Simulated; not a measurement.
# Gd₂SeO₂ (Ce2O2S-type structure): what the numbers say

**The experiment.** The Crystallography Open Database holds a cell as deposited of trigonal Gd2SeO2 (space group P-3m1), temperature not stated (1960): a, c = 3.873, 6.854 Å, 17.81 Å³/atom.

Method: HSE06, scalar-relativistic; collinear spin; PAW, 420 eV, Γ-centred 6×6×4 mesh, 0.05 eV Gaussian smearing; PAW files: the program's generated set soft_2.

The start was a prototype's sites filled with these elements; the Crystallography Open Database holds the compound in this structure.

The relaxed structure (symmetry read at 0.01 Å). The structure is trigonal, space group P-3m1 (No. 164). Conventional cell: a = 3.889 Å, b = 3.889 Å, c = 6.880 Å, α = 90.00°, β = 90.00°, γ = 120.00°. Around Gd (site symmetry 3m) lie 4 O at 2.31 to 2.32 Å. O (site symmetry 3m) is surrounded by 4 Gd at 2.31 to 2.32 Å. Se (site symmetry -3m) has 6 Gd at 3.00 Å and 6 O at 3.42 Å as nearest neighbours. (Shells end 15 % past the nearest neighbour.)

Results at this level of theory:

| Item | Value |
| --- | --- |
| Volume | 18.02 Å³/atom |
| Band gap | 2.89 eV |
| Smallest direct gap | 3.25 eV (over both spins) |
| Magnetic state | ferromagnetic (the only order tried) |
| Site spin moments | Gd 6.88 μB |
| Spin moment of the cell | 14.00 μB |
| f electrons (orthogonalised atomic orbitals) | Gd 7.06 |
| Bulk modulus (Birch–Murnaghan) | 120 GPa |
| Pressure derivative B0′ | 4.0 |

Formal charges Gd³⁺, O²⁻, Se²⁻ leave Gd³⁺ with an open 4f⁷ shell. A part-filled shell gives a gap only if something splits it: here on each such atom exchange fills one spin channel and leaves the other empty, so the half-filled shell acts almost as a closed one, and the gap is 2.89 eV.

What kind of gap is it?

It is indirect: 2.89 eV, against 3.25 eV for the smallest direct gap. Within 0.6 eV of the edges the projected states are 81 % Se 4p at the top of the valence band and 82 % Gd 5d at the bottom of the conduction band. Crossing the gap moves an electron from the anion's filled p shell to the metal's empty orbitals, as in ionic insulators.

What moment should the f shell carry?

Hund's first rule gives Gd³⁺ with 7 f electrons 7 unpaired spins, a spin moment of 7 μB; the run has 6.88 μB on Gd (atomic spheres) and 7.06 f electrons on orthogonalised orbitals. The moment is close to the ion's, so in this run the shell is localised and nearly fully polarised.

How stiff is it, in energy terms?

B0·V0 = 120.3 GPa × 18.02 Å³ = 13.54 eV/atom sets the scale: near the minimum ΔE ≈ ½ B0 V0 x², with x = V/V0 − 1, and a pressure of 1.2 GPa squeezes the volume by about 1 %. At the ends of the curve: x = −4.0 % predicts 10.9 meV/atom and the run gives 11.6; x = +4.0 % predicts 10.8 meV/atom and the run gives 10.1. The lopsidedness is anharmonic: atoms resist being pushed together more than being pulled apart.

**Comparison.** The computed cell (3.889, 6.880 Å, 18.02 Å³/atom) differs from the database's by +1.2 % in volume, about +0.4 % in length. The static lattice lacks zero-point motion and thermal expansion, roughly 0.6 to 1.4 % in volume at 300 K (room temperature assumed) by Grüneisen's rule, γ·3k_BT/(B0·V0) with γ of 1 to 2.5, so this level's own overestimate is larger than the figure, nearer 1.8 to 2.6 %.

Under the hybrid only the volume was relaxed: the cell's shape and the atoms' positions come from a cheaper relaxation on a coarse mesh. Scalar-relativistic only: spin–orbit splittings of the heavy atoms' levels are missing. The run wasn't fully tested for a lower electronic state. Pressures of hybrids are less tightly converged. Site moments are of spin, integrated over atomic spheres. No antiparallel order was tried.

Run times: 5 of the runs behind this (HSE06 single point; inputs of 5 atoms) took 1.7 to 14 min of wall time each (median 1.8 min), on 4 threads of Arm Neoverse V2. Launch command: `dft run input.yaml --threads 4 --pin off --max-ram 8192MiB --backend cpu --events-out ev --progress --plain --runs-dir out`. The hosts were shared, so the times are rough. The program was a development build.
